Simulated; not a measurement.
Al started on a Cu site and a Se vacancy, 7.19 Å apart on the ideal sites in chalcopyrite CuGaSe2, 63 atoms, charge 0

All numbers come from an electronic-structure code (PAW, plane waves, no spin–orbit coupling) at the single k point (¼, ¼, ¼) without its symmetry partners. The atoms were relaxed with PBEsol in a fixed cell; other functionals are single points on those atoms unless said otherwise. The valence top and gap of the host come from the perfect supercell at Γ, which can miss a band edge that doesn't fold there, PBEsol gap 0.10 eV, HSE06 gap 1.39 eV, r²SCAN gap 0.57 eV.

Cell: a = 11.140 Å, b = 11.140 Å, c = 11.071 Å, α = 90.00°, β = 90.00°, γ = 90.00°.

Nearest atoms after relaxation, from the placed atom (for vacancies from the middle of the vacant sites): Se at 2.43 Å, Se at 2.43 Å, Se at 2.43 Å, Se at 2.43 Å.

Chemical potentials μ are those of reference phases of the elements at zero temperature by the same functional (the usual solids, diamond for C, grey Sn, and the molecules H2, N2, O2, F2, Cl2, Br2 and S8).

| functional | E(defect) − E(host) − Σ nμ + q·E_VBM (eV) | monopole (eV) | alignment (eV) | formation energy at E_F = VBM (eV) | moment (μB) | wall time, shared host |
| --- | --- | --- | --- | --- | --- | --- |
| PBEsol | 2.64 | 0.00 | 0.00 | 2.64 | 0 (no spin) | 40 s on NVIDIA H100 (relaxation) |
| HSE06 | 3.43 | 0.00 | 0.00 | 3.43 | 0 (no spin) | 96 s on NVIDIA H100 |
| r²SCAN | 3.08 | 0.00 | 0.00 | 3.08 | 0 (no spin) | 13 s on NVIDIA H100 |

HSE06 one-electron levels near the gap (the ten most localised at most), from the host's valence top:

| level (eV) | spin | filling | atoms sharing it | element of the atom with most weight |
| --- | --- | --- | --- | --- |
| 0.34 | both | 2.00 | 11.9 | Ga |

r²SCAN one-electron levels near the gap (the ten most localised at most), from the host's valence top:

| level (eV) | spin | filling | atoms sharing it | element of the atom with most weight |
| --- | --- | --- | --- | --- |
| -0.04 | both | 2.00 | 14.9 | Ga |

All elements are taken at their own reference at once; growth conditions shift these energies, within the limits that competing phases set.

One k point and a cell of this size can leave errors of several tenths of an eV in such numbers.
